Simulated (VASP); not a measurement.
# Al2GaN3 (I-4m2) in VASP: notebook

The runs below take Al2GaN3 through relaxation of cell and atoms, single point, with PBE, r2SCAN.

Program: VASP 6.6.1. These are calculated values, not measurements. Logs are shortened: lines on timing, memory, paths and dates and some standing lists are left out, and cuts for length are marked.

## (1) Starting point

It takes space group I-4m2 (No. 119, tetragonal). The conventional cell has a = 3.148 Å, b = 3.148 Å, c = 13.340 Å, α = 90.00°, β = 90.00°, γ = 90.00°. Al (site symmetry 2mm) has 4 N at 1.90 to 1.91 Å as nearest neighbours. Around Ga (site symmetry -4m2) lie 4 N at 1.97 Å. N (site symmetry -4m2) is surrounded by 4 Al at 1.91 Å. N (site symmetry 2mm) has 2 Al at 1.90 Å and 2 Ga at 1.97 Å as nearest neighbours.

The cell was built by a generator and needn't be a form met in nature.

## (2) Relaxation of cell and atoms, PBE

Input file INCAR:

```
SYSTEM = Al2GaN3
PREC     = Accurate       ! precision mode
ENCUT    = 520            ! plane-wave cutoff, eV
EDIFF    = 1E-6           ! SCF threshold, eV
ISMEAR   = 0              ! smearing method
SIGMA    = 0.03           ! smearing width, eV
LREAL    = .False.        ! projectors in reciprocal space
LASPH    = .True.         ! aspherical terms in the spheres
NELM     = 120            ! most SCF steps
ALGO     = Normal         ! electronic algorithm
ISIF     = 3              ! what is computed and relaxed
LWAVE    = .False.        ! write WAVECAR
LCHARG   = .False.        ! write CHGCAR
GGA      = PE             ! functional
IBRION   = 2              ! ionic algorithm
NSW      = 90             ! ionic steps
EDIFFG   = -0.01          ! ionic threshold
KPAR     = 4
```

Input file KPOINTS:

```
regular mesh
0
Gamma
  12 12 12
  0 0 0
```

Input file POSCAR:

```
Al2GaN3
1.0
   -1.5740000000      1.5740000000      6.6700000000
    1.5740000000     -1.5740000000      6.6700000000
    1.5740000000      1.5740000000     -6.6700000000
Al Ga N
2 1 3
Direct
    0.6686656700      0.6686656700      0.0000000000
    0.3313343300      0.3313343300      0.0000000000
    0.0000000000      0.0000000000      0.0000000000
    0.7500000000      0.2500000000      0.5000000000
    0.0883808100      0.5883808100      0.5000000000
    0.4116191900      0.9116191900      0.5000000000
```

Potentials or basis: VASP PAW PBE potentials, release 64 (Al, Ga_d, N).

Command:

```
$ cat potpaw_PBE.64/Al/POTCAR potpaw_PBE.64/Ga_d/POTCAR potpaw_PBE.64/N/POTCAR > POTCAR
$ mpirun -np 4 vasp_std > vasp.out
```

OUTCAR:

```text
SYSTEM = Al2GaN3
   PREC = Accurate
   ENCUT = 520
   EDIFF = 1E-6
   ISMEAR = 0
   LREAL = .False.
   LASPH = .True.
   NELM = 120
   ISIF = 3
   GGA = PE
   IBRION = 2
   NSW = 90
   EDIFFG = -0.01

 ion  position               nearest neighbor table
   1  0.669  0.669  0.000-   5 1.90   5 1.90   4 1.91   4 1.91   2 3.11   2 3.11   2 3.11   2 3.11

   2  0.331  0.331  0.000-   6 1.90   6 1.90   4 1.91   4 1.91   1 3.11   1 3.11   1 3.11   1 3.11

   3  0.000  0.000  0.000-   5 1.97   6 1.97   5 1.97   6 1.97
   4  0.750  0.250  0.500-   1 1.91   2 1.91   2 1.91   1 1.91
   5  0.088  0.588  0.500-   1 1.90   1 1.90   3 1.97   3 1.97
   6  0.412  0.912  0.500-   2 1.90   2 1.90   3 1.97   3 1.97

  LATTYP: Found a body centered tetragonal cell.
 ALAT       =     3.1480000000
 C/A-ratio  =     4.2376111817

  Lattice vectors:

 A1 = (  -1.5740000000,   1.5740000000,   6.6700000000)
 A2 = (   1.5740000000,  -1.5740000000,   6.6700000000)
 A3 = (   1.5740000000,   1.5740000000,  -6.6700000000)

Analysis of symmetry for initial positions (statically):
=====================================================================
 Subroutine PRICEL returns:
 Original cell was already a primitive cell.

 Routine SETGRP: Setting up the symmetry group for a
 body centered tetragonal supercell.

 Subroutine GETGRP returns: Found  8 space group operations
 (whereof  8 operations were pure point group operations)
 out of a pool of 16 trial point group operations.

The static configuration has the point symmetry D_2d.

Analysis of symmetry for dynamics (positions and initial velocities):
=====================================================================
 Subroutine PRICEL returns:
 Original cell was already a primitive cell.

 Routine SETGRP: Setting up the symmetry group for a
 body centered tetragonal supercell.

 Subroutine GETGRP returns: Found  8 space group operations
 (whereof  8 operations were pure point group operations)
 out of a pool of 16 trial point group operations.

The dynamic configuration has the point symmetry D_2d.

 Subroutine INISYM returns: Found  8 space group operations
 (whereof  8 operations are pure point group operations),
 and found     1 'primitive' translations

----------------------------------------------------------------------------------------

                                     Primitive cell

  volume of cell :      66.0991

  direct lattice vectors                    reciprocal lattice vectors
    -1.574000000  1.574000000  6.670000000     0.000000000  0.317662008  0.074962519
     1.574000000 -1.574000000  6.670000000     0.317662008  0.000000000  0.074962519
     1.574000000  1.574000000 -6.670000000     0.317662008  0.317662008  0.000000000

  length of vectors
     7.031632243  7.031632243  7.031632243     0.326387087  0.326387087  0.449241919

  position of ions in fractional coordinates (direct lattice)
     0.668665670  0.668665670  0.000000000
     0.331334330  0.331334330  0.000000000
     0.000000000  0.000000000  0.000000000
     0.750000000  0.250000000  0.500000000
     0.088380810  0.588380810  0.500000000
     0.411619190  0.911619190  0.500000000

  ion indices of the primitive-cell ions
   primitive index   ion index
                 1           1
                 2           2
                 3           3
                 4           4
                 5           5
                 6           6

----------------------------------------------------------------------------------------

 KPOINTS: regular mesh

Automatic generation of k-mesh.
 Grid dimensions read from file:
 generate k-points for:   12   12   12

 Generating k-lattice:

  Cartesian coordinates                     Fractional coordinates (reciprocal lattice)
     0.000000000  0.026471834  0.006246877     0.083333333  0.000000000  0.000000000
     0.026471834  0.000000000  0.006246877     0.000000000  0.083333333  0.000000000
     0.026471834  0.026471834  0.000000000     0.000000000  0.000000000  0.083333333

  Length of vectors
     0.027198924  0.027198924  0.037436827

  Shift w.r.t. Gamma in fractional coordinates (k-lattice)
     0.000000000  0.000000000  0.000000000

 Subroutine IBZKPT returns following result:
 ===========================================

 Found    163 irreducible k-points:

 Following reciprocal coordinates:
            Coordinates               Weight
  0.000000  0.000000  0.000000      1.000000
  0.083333  0.000000  0.000000      8.000000
  0.166667  0.000000  0.000000      8.000000
  0.250000  0.000000 -0.000000      8.000000
  0.333333  0.000000  0.000000      8.000000
  0.416667 -0.000000  0.000000      8.000000
[... 16 lines left out ...]
  0.500000  0.166667 -0.000000     16.000000
 -0.416667  0.166667  0.000000     16.000000
 [... further k-points ...]
   k-points           NKPTS =    163   k-points in BZ     NKDIM =    163   number of bands    NBANDS=     21
   number of dos      NEDOS =    301   number of ions     NIONS =      6
   total plane-waves  NPLWV = 157464
   dimension x,y,z NGX =    54 NGY =   54 NGZ =   54
   dimension x,y,z NGXF=   108 NGYF=  108 NGZF=  108
   ions per type =               2   1   3
   NGX,Y,Z   is equivalent  to a cutoff of  12.77, 12.77, 12.77 a.u.
   NGXF,Y,Z  is equivalent  to a cutoff of  25.53, 25.53, 25.53 a.u.
 SYSTEM =  Al2GaN3
   PREC   = accura    normal or accurate (medium, high low for compatibility)
   ISTART =      0    job   : 0-new  1-cont  2-samecut
   ICHARG =      2    charge: 1-file 2-atom 10-const
   ISPIN  =      1    spin polarized calculation?
   LNONCOLLINEAR =      F non collinear calculations
   LSORBIT =      F    spin-orbit coupling
   LASPH  =      T    aspherical Exc in radial PAW
   ENCUT  =  520.0 eV  38.22 Ry    6.18 a.u.  13.07 13.07 13.07*2*pi/ulx,y,z
   NELM   =    120;   NELMIN=  2; NELMDL= -5     # of ELM steps
   EDIFF  = 0.1E-05   stopping-criterion for ELM
   LREAL  =      F    real-space projection
   EDIFFG = -.1E-01   stopping-criterion for IOM
   NSW    =     90    number of steps for IOM
   IBRION =      2    ionic relax: 0-MD 1-quasi-New 2-CG
   NFREE  =      1    steps in history (QN), initial steepest desc. (CG)
   ISIF   =      3    stress and relaxation
   ISYM   =      2    0-nonsym 1-usesym 2-fastsym
   POTIM  = 0.5000    time-step for ionic-motion
   TEBEG  =    0.0;   TEEND  =   0.0 temperature during run
   PSTRESS=    0.0 pullay stress
   NELECT =      34.0000    total number of electrons
   NUPDOWN=      -1.0000    fix difference up-down
   EMIN   =  10.00;   EMAX   =-10.00  energy-range for DOS
   EFERMI =   0.00;   METHOD = LEGACY
   ISMEAR =     0;   SIGMA  =   0.03  broadening in eV -4-tet -1-fermi 0-gaus
   EFERMI_NEDOS =   21; number of points for ismear=-14 and -15
   IALGO  =     38    algorithm
   IMIX   =      4    mixing-type and parameters
     AMIX     =   0.40;   BMIX     =  1.00
     AMIX_MAG =   1.60;   BMIX_MAG =  1.00
  volume/ion in A,a.u.               =      11.02        74.34
  Fermi-wavevector in a.u.,A,eV,Ry     =   1.311705  2.478762 23.409762  1.720569
  Thomas-Fermi vector in A             =   2.442148
   LORBIT       =      0    0 simple, 1 ext, 2 COOP (PROOUT), +10 PAW based schemes
   GGA     = PE    functional components
   LHFCALC =     F    Hartree Fock is set to
   AEXX    =    0.0000 exact exchange contribution
   IVDW    =     0    specifies the selected vdW correction
   LEPSILON=     F    determine dielectric tensor
   LRPA    =     F    only Hartree local field effects (RPA)
 conjugate gradient relaxation of ions
 non-spin polarized calculation
 Gauss-broadening in eV      SIGMA  =   0.03
  energy-cutoff  :      520.00
  volume of cell :       66.10
 maximum number of plane-waves:      1820
 NGX is ok and might be reduce to    54
   NGX = 27   NGY = 27   NGZ = 27

--------------------------------------- Ionic step        1  -------------------------------------------

 number of electron      33.9999996 magnetization

 Free energy of the ion-electron system (eV)
  ---------------------------------------------------
  ext. energy  EPLUGINS =         0.00000000
  ---------------------------------------------------
  free energy    TOTEN  =       -41.83142468 eV

  energy without entropy =      -41.83142468  energy(sigma->0) =      -41.83142468

------------------------ aborting loop because EDIFF is reached ----------------------------------------

  FORCE on cell =-STRESS in cart. coord.  units (eV):
  Direction    XX          YY          ZZ          XY          YZ          ZX
  --------------------------------------------------------------------------------------
  -------------------------------------------------------------------------------------
  Total        0.0081290      0.0081290     -0.1317918      0.0000000      0.0000000      0.0000000
  in kB        0.1970382      0.1970382     -3.1945067      0.0000000      0.0000000      0.0000000
  external PRESSURE =      -0.9334768 kB  Pullay stress =       0.0000000 kB
[... 105 lines left out ...]
  energy  without entropy=      -41.8315915364  energy(sigma->0) =      -41.83159154

--------------------------------------- Ionic step        4  -------------------------------------------

 number of electron      33.9999996 magnetization

 Free energy of the ion-electron system (eV)
  ---------------------------------------------------
  ext. energy  EPLUGINS =         0.00000000
  ---------------------------------------------------
  free energy    TOTEN  =       -41.83165996 eV

  energy without entropy =      -41.83165996  energy(sigma->0) =      -41.83165996

 E-fermi :   5.7103     XC(G=0): -11.0877

 val. band max:        5.5381562192   @ k =   0.0000   0.0000   0.0000
 cond. band min:       8.5699335962   @ k =   0.0000   0.0000   0.0000
 fundamental gap:      3.0317773770
 Fermi energy:         5.7102882619

 k-point     1 :       0.0000    0.0000    0.0000
  band No.  band energies     occupation
      1      -9.6633      2.00000
      2      -8.6661      2.00000
      3      -7.8524      2.00000
      4      -7.3462      2.00000
      5      -7.3462      2.00000
      6      -7.2595      2.00000
[... 550 lines left out ...]
      5      -7.2590      2.00000
      6      -7.2107      2.00000
[... 13 lines left out ...]
     20      12.5786      0.00000
     21      13.2056      0.00000

 [... further k-points ...]

------------------------ aborting loop because EDIFF is reached ----------------------------------------

  FORCE on cell =-STRESS in cart. coord.  units (eV):
  Direction    XX          YY          ZZ          XY          YZ          ZX
  --------------------------------------------------------------------------------------
  -------------------------------------------------------------------------------------
  Total        0.0099590      0.0099590     -0.0214854      0.0000000      0.0000000      0.0000000
  in kB        0.2414754      0.2414754     -0.5209581      0.0000000      0.0000000      0.0000000
  external PRESSURE =      -0.0126691 kB  Pullay stress =       0.0000000 kB
[... 21 lines left out ...]
  FREE ENERGIE OF THE ION-ELECTRON SYSTEM (eV)
  ---------------------------------------------------
  free  energy   TOTEN  =       -41.8316599584 eV

  energy  without entropy=      -41.8316599584  energy(sigma->0) =      -41.83165996

 reached required accuracy - stopping structural energy minimisation
```

Wall time 4.8 min (4 MPI ranks of Intel Xeon 6975P-C (Granite Rapids), shared host); peak memory 0.58 GiB.

Results:

| Property | Result |
| --- | --- |
| Free energy | -41.8317 eV |
| Relaxed volume | 11.01 Å³/atom |
| Relaxed cell | a = 7.024 Å, b = 7.024 Å, c = 7.024 Å, α = 154.09°, β = 154.09°, γ = 36.97° |
| Space group after relaxing (to 0.05 Å) | I-4m2 (No. 119) |
| Energy gained by relaxing | 0.0 meV/atom |
| Ionic steps | 4 |
| Pressure after relaxing | 0.0 GPa |
| Band gap on the k mesh | 3.03 eV, direct |

Forces in eV/Å, atoms in the order of the input:
```
Al   0.000  0.000  0.000
Al   0.000  0.000  0.000
Ga   0.000  0.000  0.000
N    0.000  0.000  0.000
N    0.000  0.000  0.002
N    0.000  0.000 -0.002
```

Stress tensor (GPa, compression positive):
```
 0.02  0.00  0.00
 0.00  0.02  0.00
 0.00  0.00 -0.05
```

The path:
| step | energy change (eV) | largest force (eV/Å) | pressure (GPa) | volume (Å³) |
| --- | --- | --- | --- | --- |
| 1 | 0.0000 | 0.0541 | -0.09 | 66.10 |
| 2 | -0.0002 | 0.0342 | 0.16 | 66.04 |
| 3 | -0.0002 | 0.0255 | 0.06 | 66.05 |
| 4 | -0.0002 | 0.0023 | 0.00 | 66.08 |

Final structure:
```
CELL_PARAMETERS angstrom
-1.57476 1.57476 6.66139
1.57476 -1.57476 6.66139
1.57476 1.57476 -6.66139
ATOMIC_POSITIONS crystal
Al 0.66861 0.66861 0.00000
Al 0.33139 0.33139 0.00000
Ga 0.00000 0.00000 0.00000
N 0.75000 0.25000 0.50000
N 0.08818 0.58818 0.50000
N 0.41182 0.91182 0.50000
```

## (3) Relaxation of cell and atoms, PBE

Changes to INCAR since step 2:

```diff
@@ -3,3 +3,3 @@
 ENCUT    = 520            ! plane-wave cutoff, eV
-EDIFF    = 1E-6           ! SCF threshold, eV
+EDIFF    = 1E-7           ! SCF threshold, eV
 ISMEAR   = 0              ! smearing method
@@ -15,4 +15,5 @@
 IBRION   = 2              ! ionic algorithm
-NSW      = 90             ! ionic steps
-EDIFFG   = -0.01          ! ionic threshold
+NSW      = 60             ! ionic steps
+EDIFFG   = -0.005         ! ionic threshold
+POTIM    = 0.3            ! step
 KPAR     = 4
```

KPOINTS is that of step 2.

Input file POSCAR:

```
Al2GaN3                                 
1.0
   -1.5747557069      1.5747557069      6.6613919540
    1.5747557069     -1.5747557069      6.6613919540
    1.5747557069      1.5747557069     -6.6613919540
  Al              Ga              N             
     2     1     3
Direct
     0.6686085846711888    0.6686085846711888    0.0000000000000000
     0.3313914153288112    0.3313914153288112    1.0000000000000000
     0.0000000000000000    0.0000000000000000    1.0000000000000000
     0.7500000000000000    0.2500000000000000    0.5000000000000000
     0.0881813351457246    0.5881813351457246    0.5000000000000000
     0.4118186648542754    0.9118186648542754    0.5000000000000000
```

Potentials or basis: VASP PAW PBE potentials, release 64 (Al, Ga_d, N).

Command:

```
$ cat potpaw_PBE.64/Al/POTCAR potpaw_PBE.64/Ga_d/POTCAR potpaw_PBE.64/N/POTCAR > POTCAR
$ mpirun -np 4 vasp_std > vasp.out
```

Wall time 2.8 min (4 MPI ranks of Intel Xeon 6975P-C (Granite Rapids), shared host); peak memory 0.55 GiB.

Results (log left out):

| Property | Result |
| --- | --- |
| Free energy | -41.8317 eV |
| Pressure after relaxing | 0.0 GPa |
| Band gap on the k mesh | 3.03 eV, direct |

Forces in eV/Å, atoms in the order of the input:
```
Al   0.000  0.000  0.000
Al   0.000  0.000  0.000
Ga   0.000  0.000  0.000
N    0.000  0.000  0.000
N    0.000  0.000  0.002
N    0.000  0.000 -0.002
```

Stress tensor (GPa, compression positive):
```
 0.04  0.00  0.00
 0.00  0.04  0.00
 0.00  0.00 -0.04
```

Final structure:
```
CELL_PARAMETERS angstrom
-1.57476 1.57476 6.66139
1.57476 -1.57476 6.66139
1.57476 1.57476 -6.66139
ATOMIC_POSITIONS crystal
Al 0.66861 0.66861 0.00000
Al 0.33139 0.33139 0.00000
Ga 0.00000 0.00000 0.00000
N 0.75000 0.25000 0.50000
N 0.08818 0.58818 0.50000
N 0.41182 0.91182 0.50000
```

Levels at points of the mesh, in eV from the valence-band top:
```
           k point  band 14  band 15  band 16  band 17  band 18  band 19  band 20  band 21
(0.00, 0.00, 0.00)    -1.58    -0.13     0.00     0.00     3.03     4.55     4.75     8.14
(0.50, 0.00, 0.00)    -0.88    -0.83    -0.66    -0.45     5.77     7.00     7.84     7.94
(0.50, 0.50, 0.00)    -2.87    -2.74    -2.08    -2.05     3.26     5.17     5.31     7.05
(0.50, 0.50, 0.50)    -0.87    -0.87    -0.40    -0.40     3.40     4.71     5.19     7.69
```

Caveat: the relaxation stopped at its first step, so nothing moved.

(Continued in part 2 of 2.)
